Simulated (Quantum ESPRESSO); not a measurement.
**CrN: Wannier functions under several settings**

```
Cr N
1.0
     2.89625    0.00000    0.00000
    -1.44812    2.50822    0.00000
     0.00000    0.00000    2.82659
Cr N
1 1
Direct
  0.00000 0.00000 0.00000
  0.66667 0.33333 0.50000
```

The cell comes from a database or a generator and needn't be the stable form of this composition.

All runs used Quantum ESPRESSO 7.5; potentials GBRV 1.5 LDA; k mesh 9 × 9 × 7; given cell; collinear spin, ferromagnetic start; cutoff 612 eV; occupations fermi-dirac, width 0.05 eV.

| level | start | Wannier mesh | spread a function (Å²) | RMS miss of the bands (meV) |
| --- | --- | --- | --- | --- |
| LDA | atomic projections with disentanglement | 7 × 7 × 5 | 0.74 | 4 |
| LDA | atomic projections with disentanglement, not minimised | 7 × 7 × 5 | 1.02 | 5 |
| LDA | SCDM with an erfc weight | 7 × 7 × 5 | ? | ? |

**Question.** What stands in the row left open?

**Answer.** Spread a function 1.93 Å²; RMS miss of the bands 107 meV.

Caveats: the Wannier minimisation didn't converge (some runs).

For the row left open. Caveat: the k mesh is coarse.

Cost: 3 timed runs behind this (inputs of 2 atoms) took 4.6 to 7.4 min of wall time each, on one thread of Intel Xeon Platinum 8259CL (Skylake/Cascade Lake). The hosts were shared with other jobs, which can slow a run.
